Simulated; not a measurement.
TlGaSe2 as one 4-atom ordering (R-3m) on the rocksalt lattice was relaxed with 4 functionals in a plane-wave code, cell and atoms free, the symmetry of the start kept (meshes: PBE 8×8×8, r2SCAN 8×8×8, PBEsol 8×8×8, LDA 8×8×8). (Calculated; spin-unpolarised; the phase may be known or hypothetical.)

The r2SCAN result:
```yaml
crystal:
  lattice:
    - [1.91471, 1.10546, 7.69645]
    - [-1.91471, 1.10546, 7.69645]
    - [0.00000, -2.21092, 7.69645]
  atoms:
    - { symbol: Tl, position: [0.00000, 0.00000, 0.00000] }
    - { symbol: Ga, position: [0.50000, 0.50000, 0.50000] }
    - { symbol: Se, position: [0.22817, 0.22817, 0.22817] }
    - { symbol: Se, position: [0.77183, 0.77183, 0.77183] }
```

The symmetry is R-3m (No. 166, trigonal); conventional cell a = 3.829 Å, c = 23.089 Å, 24.44 Å³ an atom. Tl is surrounded by 6 Se at 3.28 Å; Ga is surrounded by 6 Se at 2.63 Å; Se is surrounded by 3 Ga at 2.63 Å and 3 Tl at 3.28 Å.

(1) Order the functionals by the relaxed volume, smallest first.
A. r2SCAN
B. PBE
C. LDA
D. PBEsol

(2) How does the cell change with LDA?

(3) How does the cell change with PBE?

(4) Held at the r2SCAN cell, what mean stress do LDA and PBE find, and does its sign point to their own minimum?

The cell is metallic with PBE, r2SCAN, PBEsol, LDA, and these meshes limit the relaxed cells of a metal.

## Answers

(1) C (22.73 Å³/atom), D (23.52 Å³/atom), A (24.44 Å³/atom), B (25.13 Å³/atom).

(2) a = 3.776 Å, c = 22.084 Å; the volume differs by -7.0 % from r2SCAN's. Tl has 6 Se at 3.15 Å; Ga has 6 Se at 2.60 Å; Se has 3 Ga at 2.60 Å and 3 Tl at 3.15 Å.

(3) a = 3.886 Å, c = 23.057 Å; the volume differs by +2.8 % from r2SCAN's. Around Tl lie 6 Se at 3.29 Å; around Ga lie 6 Se at 2.66 Å; around Se lie 3 Ga at 2.66 Å and 3 Tl at 3.29 Å.

(4) Yes. LDA -3.42 GPa, and its relaxed volume is -7.0 % from r2SCAN's; PBE +1.59 GPa, and its relaxed volume is +2.8 % from r2SCAN's. Compression counts positive, so a positive stress asks for a larger cell.

Wall time of the runs with 4 atoms in the input: LDA single point, 15 s; PBE band structure, 19 s; PBEsol relaxation, 62 s; LDA relaxation, 71 s; PBE relaxation, 2.3 min; r2SCAN relaxation, 2.4 min. They ran on 2 threads of Arm Neoverse N1. Launch command: `dft run input.yaml --threads 2 --pin off --max-ram 2211MiB --backend cpu --events-out ev --progress --plain --runs-dir out`. This isn't a like-for-like benchmark. The hosts were shared, and the program was a development build.
